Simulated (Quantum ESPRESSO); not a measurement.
# In2Se2, 1 layer: a series in biaxial strain, part 4 of 9

Aim: how the results for In2Se2, 1 layer change with biaxial strain.

Quantum ESPRESSO 7.5; plane-wave DFT, PBE, GBRV ultrasoft pseudopotentials.

So far. Step 2 (Variable-cell relaxation of the reference):  The last row is no step: it is a fresh SCF in the final cell with a new plane-wave basis, +1 meV from the row before. Step 3 (Relaxation with pw.x, -4 %): The relaxation lowers the energy by 14 meV an atom.

### 6. Bands along a path, -4 %

Bands along a path place the edges.

File m0.bands.in:

```
&control
  prefix = 'm0.bands'
  outdir = './out'
  pseudo_dir = './pseudo'
  calculation = 'bands'
/
&system
  ibrav = 0
  nat = 4
  ntyp = 2
  ecutwfc = 40
  ecutrho = 200
  occupations = 'smearing'
  smearing = 'fd'
  degauss = 0.002
  nbnd = 25
/
&electrons
  conv_thr = 1e-07
  mixing_beta = 0.4
  electron_maxstep = 120
  mixing_mode = 'plain'
/
ATOMIC_SPECIES
  Se  78.9710  se_pbe_v1.uspp.F.UPF
  In  114.8180  in_pbe_v1.4.uspp.F.UPF
CELL_PARAMETERS angstrom
  3.91742133120000 0.00000000000000 0.00000000000000
  -1.95871066560000 3.39258639072000 0.00000000000000
  0.00000000000000 0.00000000000000 20.14290946400000
ATOMIC_POSITIONS crystal
  Se  0.333333333300 0.666666666700 0.362412060000
  In  0.000000000000 0.000000000000 0.430207637000
  In  0.000000000000 0.000000000000 0.569792363000
  Se  0.333333333300 0.666666666700 0.637587940000
K_POINTS crystal_b
4
  0.0000000000 0.0000000000 0.0000000000 12
  0.5000000000 0.0000000000 0.0000000000 12
  0.3333333333 0.3333333333 0.0000000000 12
  0.0000000000 0.0000000000 0.0000000000 1
```

Launch:

```
cp -r out/m0.scf.save out/m0.bands.save
cp out/m0.scf.xml out/m0.bands.xml
OMP_NUM_THREADS=1 mpirun -n 16 pw.x -nk 16 -in m0.bands.in > m0.bands.out
```

The log of the run:

```text
[banner, memory and clock lines left out]
Program PWSCF v.7.5 starts

          URL

     Atomic positions and unit cell read from directory:
     ./out/m0.bands.save/

     Message from routine setup:
     using ibrav=0 with symmetry is DISCOURAGED, use correct ibrav instead

     G-vector sticks info

     bravais-lattice index     =            0
     lattice parameter (alat)  =       7.4029  a.u.
     unit-cell volume          =    1806.5501 (a.u.)^3
     number of atoms/cell      =            4
     number of atomic types    =            2
     number of electrons       =        38.00
     number of Kohn-Sham states=           25
     kinetic-energy cutoff     =      40.0000  Ry
     charge density cutoff     =     200.0000  Ry
     Exchange-correlation=  SLA  PW   PBX  PBC
                           (   1   4   3   4   0   0   0)

     celldm(1)=   7.402853  celldm(2)=   0.000000  celldm(3)=   0.000000
     celldm(4)=   0.000000  celldm(5)=   0.000000  celldm(6)=   0.000000

     crystal axes: (cart. coord. in units of alat)
               a(1) = (   1.000000   0.000000   0.000000 )
               a(2) = (  -0.500000   0.866025   0.000000 )
               a(3) = (   0.000000   0.000000   5.141880 )

     reciprocal axes: (cart. coord. in units 2 pi/alat)
               b(1) = (  1.000000  0.577350 -0.000000 )
               b(2) = (  0.000000  1.154701  0.000000 )
               b(3) = (  0.000000 -0.000000  0.194481 )

     PseudoPot. # 1 for Se read from file:
     ./pseudo/se_pbe_v1.uspp.F.UPF
     Pseudo is Ultrasoft + core correction, Zval =  6.0
     Generated by new atomic code, or converted to UPF format
     Using radial grid of  877 points,  6 beta functions with:
                l(1) =   0
                l(2) =   0
                l(3) =   1
                l(4) =   1
                l(5) =   2
                l(6) =   2
     Q(r) pseudized with  8 coefficients,  rinner =    1.300   1.300   1.300
                                                       1.300   1.300

     PseudoPot. # 2 for In read from file:
     ./pseudo/in_pbe_v1.4.uspp.F.UPF
     Pseudo is Ultrasoft + core correction, Zval = 13.0
     Generated by new atomic code, or converted to UPF format
     Using radial grid of  889 points,  6 beta functions with:
                l(1) =   0
                l(2) =   0
                l(3) =   1
                l(4) =   1
                l(5) =   2
                l(6) =   2
     Q(r) pseudized with  6 coefficients,  rinner =    1.400   1.400   1.400
                                                       1.400   1.400

     atomic species   valence    mass     pseudopotential
     Se                6.00    78.97100     Se( 1.00)
     In               13.00   114.81800     In( 1.00)

     12 Sym. Ops. (no inversion) found

   Cartesian axes

     site n.     atom                  positions (alat units)
         1        Se     tau(   1) = (  -0.0000000   0.5773503   1.8634792  )
         2        In     tau(   2) = (   0.0000000   0.0000000   2.2120759  )
         3        In     tau(   3) = (   0.0000000   0.0000000   2.9298038  )
         4        Se     tau(   4) = (  -0.0000000   0.5773503   3.2784005  )

     number of k points=    37  Fermi-Dirac smearing, width (Ry)=  0.0020
                       cart. coord. in units 2pi/alat
        k(    1) = (   0.0000000   0.0000000   0.0000000), wk =   0.0540541
        k(    2) = (   0.0416667   0.0240563   0.0000000), wk =   0.0540541
        k(    3) = (   0.0833333   0.0481125   0.0000000), wk =   0.0540541
        k(    4) = (   0.1250000   0.0721688   0.0000000), wk =   0.0540541
        k(    5) = (   0.1666667   0.0962250   0.0000000), wk =   0.0540541
        k(    6) = (   0.2083333   0.1202813   0.0000000), wk =   0.0540541
        k(    7) = (   0.2500000   0.1443376   0.0000000), wk =   0.0540541
        k(    8) = (   0.2916667   0.1683938   0.0000000), wk =   0.0540541
        k(    9) = (   0.3333333   0.1924501   0.0000000), wk =   0.0540541
        k(   10) = (   0.3750000   0.2165064   0.0000000), wk =   0.0540541
        k(   11) = (   0.4166667   0.2405626   0.0000000), wk =   0.0540541
        k(   12) = (   0.4583333   0.2646189   0.0000000), wk =   0.0540541
        k(   13) = (   0.5000000   0.2886751   0.0000000), wk =   0.0540541
        k(   14) = (   0.4861111   0.3127314   0.0000000), wk =   0.0540541
        k(   15) = (   0.4722222   0.3367877   0.0000000), wk =   0.0540541
        k(   16) = (   0.4583333   0.3608439   0.0000000), wk =   0.0540541
        k(   17) = (   0.4444444   0.3849002   0.0000000), wk =   0.0540541
        k(   18) = (   0.4305556   0.4089564   0.0000000), wk =   0.0540541
        k(   19) = (   0.4166667   0.4330127   0.0000000), wk =   0.0540541
        k(   20) = (   0.4027778   0.4570690   0.0000000), wk =   0.0540541
        k(   21) = (   0.3888889   0.4811252   0.0000000), wk =   0.0540541
        k(   22) = (   0.3750000   0.5051815   0.0000000), wk =   0.0540541
        k(   23) = (   0.3611111   0.5292377   0.0000000), wk =   0.0540541
        k(   24) = (   0.3472222   0.5532940   0.0000000), wk =   0.0540541
        k(   25) = (   0.3333333   0.5773503   0.0000000), wk =   0.0540541
        k(   26) = (   0.3055556   0.5292377   0.0000000), wk =   0.0540541
        k(   27) = (   0.2777778   0.4811252   0.0000000), wk =   0.0540541
        k(   28) = (   0.2500000   0.4330127   0.0000000), wk =   0.0540541
        k(   29) = (   0.2222222   0.3849002   0.0000000), wk =   0.0540541
        k(   30) = (   0.1944444   0.3367877   0.0000000), wk =   0.0540541
        k(   31) = (   0.1666667   0.2886751   0.0000000), wk =   0.0540541
        k(   32) = (   0.1388889   0.2405626   0.0000000), wk =   0.0540541
        k(   33) = (   0.1111111   0.1924501   0.0000000), wk =   0.0540541
        k(   34) = (   0.0833333   0.1443376   0.0000000), wk =   0.0540541
        k(   35) = (   0.0555556   0.0962250   0.0000000), wk =   0.0540541
        k(   36) = (   0.0277778   0.0481125   0.0000000), wk =   0.0540541
        k(   37) = (   0.0000000   0.0000000   0.0000000), wk =   0.0540541

     Dense  grid:    86319 G-vectors     FFT dimensions: (  36,  36, 180)

     Smooth grid:    61719 G-vectors     FFT dimensions: (  30,  30, 160)

     The potential is recalculated from file :
     ./out/m0.bands.save/charge-density

     negative rho (up, down):  2.914E-04 0.000E+00
     Starting wfcs are   26 randomized atomic wfcs

     Band Structure Calculation
     Davidson diagonalization with overlap

     ethr =  2.63E-10,  avg # of iterations = 51.4

     End of band structure calculation

          k = 0.0000 0.0000 0.0000 (  7715 PWs)   bands (ev):

[...]
-15.0976 -14.9958 -14.8949 -14.7763 -14.7219 -14.6284 -14.6209 -14.5977
   -14.5259 -14.3573 -12.4217 -12.3430  -6.3797  -5.6063  -3.6702  -2.6992
    -2.2212  -2.0596  -1.7890   1.3694   1.4816   3.2515   3.6926   4.4614
     6.0284

          k = 0.4583 0.2646 0.0000 (  7682 PWs)   bands (ev):

   -15.1083 -15.0066 -14.8936 -14.7768 -14.7233 -14.6243 -14.6161 -14.5993
   -14.5259 -14.3529 -12.3475 -12.2726  -6.4501  -5.7399  -3.5968  -2.6523
    -2.2676  -2.1021  -1.9530   1.3489   1.3869   3.1914   3.6092   4.4357
     6.0747

          k = 0.5000 0.2887 0.0000 (  7700 PWs)   bands (ev):

   -15.1120 -15.0102 -14.8932 -14.7770 -14.7238 -14.6230 -14.6145 -14.6000
   -14.5258 -14.3515 -12.3217 -12.2481  -6.4766  -5.7860  -3.5615  -2.6349
    -2.2832  -2.1165  -2.0182   1.3448   1.3530   3.1710   3.5802   4.4267
     6.0851

          k = 0.4861 0.3127 0.0000 (  7686 PWs)   bands (ev):

   -15.1118 -15.0102 -14.8931 -14.7775 -14.7233 -14.6236 -14.6150 -14.5992
   -14.5261 -14.3514 -12.3190 -12.2456  -6.4733  -5.7823  -3.5599  -2.6395
    -2.3111  -2.1415  -2.0164   1.3622   1.3740   3.1960   3.6078   4.3627
     6.1163

          k = 0.4722 0.3368 0.0000 (  7694 PWs)   bands (ev):

   -15.1114 -15.0102 -14.8929 -14.7792 -14.7219 -14.6255 -14.6167 -14.5972
   -14.5271 -14.3513 -12.3113 -12.2383  -6.4633  -5.7714  -3.5562  -2.6575
    -2.3889  -2.2080  -2.0117   1.4092   1.4320   3.2698   3.6904   4.1962
     6.1902

          k = 0.4583 0.3608 0.0000 (  7674 PWs)   bands (ev):

   -15.1107 -15.0102 -14.8925 -14.7818 -14.7195 -14.6280 -14.6191 -14.5943
   -14.5286 -14.3511 -12.2987 -12.2265  -6.4472  -5.7536  -3.5532  -2.7027
    -2.5017  -2.2899  -2.0056   1.4719   1.5149   3.3874   3.8226   3.9806
     6.1543

          k = 0.4444 0.3849 0.0000 (  7676 PWs)   bands (ev):

   -15.1099 -15.0104 -14.8921 -14.7851 -14.7165 -14.6307 -14.6225 -14.5910
   -14.5307 -14.3509 -12.2820 -12.2108  -6.4258  -5.7299  -3.5571  -2.7946
    -2.6290  -2.3529  -1.9995   1.5337   1.6093   3.5373   3.7285   4.0287
     5.9599

          k = 0.4306 0.4090 0.0000 (  7688 PWs)   bands (ev):

   -15.1091 -15.0107 -14.8917 -14.7888 -14.7128 -14.6335 -14.6265 -14.5874
   -14.5333 -14.3507 -12.2620 -12.1920  -6.4001  -5.7014  -3.5775  -2.9340
    -2.7470  -2.3818  -1.9950   1.5800   1.7046   3.5056   3.6980   4.2631
     5.7994

          k = 0.4167 0.4330 0.0000 (  7694 PWs)   bands (ev):

   -15.1084 -15.0113 -14.8911 -14.7926 -14.7087 -14.6360 -14.6311 -14.5835
   -14.5363 -14.3504 -12.2397 -12.1711  -6.3718  -5.6699  -3.6251  -3.0987
    -2.8328  -2.3862  -1.9943   1.6009   1.7945   3.3106   3.8367   4.5329
     5.7076

          k = 0.4028 0.4571 0.0000 (  7688 PWs)   bands (ev):

   -15.1079 -15.0120 -14.8906 -14.7962 -14.7042 -14.6382 -14.6359 -14.5795
   -14.5395 -14.3501 -12.2165 -12.1493  -6.3428  -5.6375  -3.7025  -3.2665
    -2.8738  -2.3777  -1.9995   1.5928   1.8753   3.1569   3.9184   4.8183
     5.7154

          k = 0.3889 0.4811 0.0000 (  7676 PWs)   bands (ev):

   -15.1076 -15.0128 -14.8900 -14.7995 -14.6995 -14.6407 -14.6399 -14.5755
   -14.5430 -14.3497 -12.1938 -12.1279  -6.3153  -5.6069  -3.7981  -3.4217
    -2.8740  -2.3636  -2.0125   1.5595   1.9449   3.0484   3.9307   5.0959
     5.8270

          k = 0.3750 0.5052 0.0000 (  7668 PWs)   bands (ev):

   -15.1076 -15.0138 -14.8895 -14.8021 -14.6951 -14.6453 -14.6411 -14.5715
   -14.5467 -14.3493 -12.1731 -12.1085  -6.2919  -5.5810  -3.8931  -3.5529
    -2.8469  -2.3479  -2.0338   1.5119   2.0008   2.9807   3.8945   5.3390
     6.0087

          k = 0.3611 0.5292 0.0000 (  7664 PWs)   bands (ev):

   -15.1079 -15.0147 -14.8891 -14.8041 -14.6913 -14.6492 -14.6418 -14.5676
   -14.5503 -14.3490 -12.1563 -12.0927  -6.2746  -5.5624  -3.9717  -3.6515
    -2.8076  -2.3338  -2.0614   1.4643   2.0410   2.9444   3.8431   5.5221
     6.2064

          k = 0.3472 0.5533 0.0000 (  7686 PWs)   bands (ev):

   -15.1082 -15.0154 -14.8888 -14.8054 -14.6887 -14.6519 -14.6423 -14.5643
   -14.5536 -14.3488 -12.1450 -12.0821  -6.2646  -5.5522  -4.0227  -3.7119
    -2.7713  -2.3239  -2.0880   1.4296   2.0642   2.9289   3.8026   5.6299
     6.3607

          k = 0.3333 0.5774 0.0000 (  7698 PWs)   bands (ev):

   -15.1084 -15.0157 -14.8887 -14.8058 -14.6878 -14.6528 -14.6425 -14.5626
   -14.5552 -14.3488 -12.1409 -12.0782  -6.2616  -5.5495  -4.0403  -3.7320
    -2.7554  -2.3202  -2.1004   1.4168   2.0712   2.9252   3.7876   5.6629
     6.4182

          k = 0.3056 0.5292 0.0000 (  7690 PWs)   bands (ev):

   -15.1073 -15.0141 -14.8892 -14.8044 -14.6907 -14.6500 -14.6423 -14.5671
   -14.5509 -14.3493 -12.1601 -12.0963  -6.2676  -5.5503  -3.9708  -3.6583
    -2.8342  -2.3378  -2.0340   1.4704   2.0545   2.9309   3.8465   5.5718
     6.2406

          k = 0.2778 0.4811 0.0000 (  7706 PWs)   bands (ev):

   -15.1026 -15.0083 -14.8907 -14.8006 -14.6965 -14.6456 -14.6424 -14.5730
   -14.5450 -14.3514 -12.2225 -12.1551  -6.2675  -5.5224  -3.7779  -3.4637
    -3.0271  -2.3938  -1.8641   1.6186   2.0381   2.9414   3.9946   5.3930
     5.8856

          k = 0.2500 0.4330 0.0000 (  7703 PWs)   bands (ev):

   -15.0923 -14.9965 -14.8931 -14.7953 -14.7016 -14.6438 -14.6432 -14.5778
   -14.5398 -14.3559 -12.3299 -12.2567  -6.2433  -5.4311  -3.4955  -3.2347
    -3.1887  -2.4829  -1.6602   1.8218   2.0540   2.9761   4.1754   5.2029
     5.5040

          k = 0.2222 0.3849 0.0000 (  7697 PWs)   bands (ev):

   -15.0753 -14.9777 -14.8962 -14.7896 -14.7050 -14.6472 -14.6442 -14.5808
   -14.5353 -14.3630 -12.4766 -12.3960  -6.2014  -5.2649  -3.3976  -3.1398
    -2.8677  -2.5856  -1.4671   2.0290   2.1005   3.0834   4.3316   5.0145
     5.1784

          k = 0.1944 0.3368 0.0000 (  7699 PWs)   bands (ev):

   -15.0511 -14.9513 -14.8994 -14.7843 -14.7065 -14.6530 -14.6489 -14.5817
   -14.5315 -14.3731 -12.6513 -12.5629  -6.1691  -5.0355  -3.4335  -2.7646
    -2.6900  -2.5105  -1.3126   2.1486   2.2144   3.2938   4.4007   4.8134
     4.9975

          k = 0.1667 0.2887 0.0000 (  7747 PWs)   bands (ev):

   -15.0209 -14.9176 -14.9015 -14.7801 -14.7062 -14.6614 -14.6565 -14.5803
   -14.5283 -14.3861 -12.8404 -12.7445  -6.1752  -4.7762  -3.3208  -2.7232
    -2.3828  -2.1733  -1.2120   2.1548   2.4083   3.5639   4.3769   4.5904
     5.0076

          k = 0.1389 0.2406 0.0000 (  7739 PWs)   bands (ev):

   -14.9882 -14.8994 -14.8774 -14.7774 -14.7042 -14.6714 -14.6655 -14.5765
   -14.5254 -14.4012 -13.0303 -12.9280  -6.2267  -4.5404  -3.0553  -2.6546
    -2.0242  -1.8573  -1.1663   2.0794   2.6596   3.7505   4.3885   4.4096
     5.1059

          k = 0.1111 0.1925 0.0000 (  7767 PWs)   bands (ev):

   -14.9626 -14.8856 -14.8329 -14.7767 -14.7014 -14.6823 -14.6747 -14.5703
   -14.5231 -14.4179 -13.2090 -13.1011  -6.3074  -4.3805  -2.6670  -2.4375
    -1.7144  -1.5857  -1.1634   1.9067   2.9933   3.6106   4.4381   4.5055
     5.0184

          k = 0.0833 0.1443 0.0000 (  7771 PWs)   bands (ev):

   -14.9517 -14.8553 -14.7874 -14.7776 -14.6983 -14.6927 -14.6825 -14.5611
   -14.5214 -14.4360 -13.3652 -13.2528  -6.3941  -4.3057  -2.2046  -2.0817
    -1.4707  -1.3719  -1.1849   1.6486   3.2072   3.4345   4.5275   4.6757
     4.8112

          k = 0.0556 0.0962 0.0000 (  7759 PWs)   bands (ev):

   -14.9496 -14.8196 -14.7793 -14.7470 -14.7013 -14.6954 -14.6882 -14.5481
   -14.5201 -14.4554 -13.4884 -13.3725  -6.4677  -4.2846  -1.7339  -1.6561
    -1.3000  -1.2214  -1.2123   1.3360   2.7767   3.8808   4.5403   4.6598
     4.7336

          k = 0.0278 0.0481 0.0000 (  7737 PWs)   bands (ev):

   -14.9498 -14.7920 -14.7810 -14.7189 -14.7069 -14.6934 -14.6916 -14.5313
   -14.5193 -14.4756 -13.5683 -13.4499  -6.5162  -4.2842  -1.3616  -1.2728
    -1.2239  -1.2007  -1.1332   1.0374   2.3980   4.2872   4.5100   4.5671
     4.6835

          k = 0.0000 0.0000 0.0000 (  7715 PWs)   bands (ev):

   -14.9500 -14.7816 -14.7816 -14.7089 -14.7089 -14.6927 -14.6927 -14.5189
   -14.5189 -14.4888 -13.5961 -13.4768  -6.5330  -4.2860  -1.2701  -1.1683
    -1.1683  -1.1043  -1.1043   0.8996   2.2413   4.4918   4.4918   4.5088
     4.6535

     XML data file, pseudopotentials, collected wavefunctions

                                        0.00s GPU  (     171 calls)
```

Elapsed: 12 s, on 16 MPI ranks of Arm Neoverse V2, shared host; peak memory 1.6 GiB; 3.2 min of CPU time.

Band numbers count within the set of bands kept for display. Electronic bands along the path, in eV, zero at the highest filled level of the SCF mesh; v1 is the highest filled band, c1 the lowest empty one:

```csv
point,v4,v3,v2,v1,c1,c2,c3,c4
Γ,-0.06,-0.06,0.00,0.00,2.00,3.35,5.60,5.60
halfway,-1.66,-0.68,-0.56,-0.09,3.03,3.18,4.97,5.25
M,-1.53,-1.18,-1.01,-0.91,2.45,2.46,4.28,4.68
halfway,-1.99,-1.73,-1.28,-0.89,2.71,2.90,4.41,4.94
K,-2.63,-1.65,-1.22,-1.00,2.52,3.18,4.03,4.89
halfway,-1.62,-1.28,-1.07,-0.11,3.26,3.51,4.67,5.48
Γ,-0.06,-0.06,0.00,0.00,2.00,3.35,5.60,5.60
```

Along this path the valence top lies at Γ and the conduction bottom at Γ.

(Part 4 of 9 ends here.)

[Logs are printed without paths, hosts, clocks, repeated set-up lines and the standing remarks that a program may print on its own settings, such as how far it seeks lower states.]

[Hosts, paths, dates, database ids (printed as entryN), source tags and the programs' standing remarks are cut or masked in the printed files.]

[Maps of the electrostatic potential energy from the unnamed code leave out the sawtooth potential of an applied field or a dipole correction, so their vacuum need not be flat; planar profiles and work functions include it.]
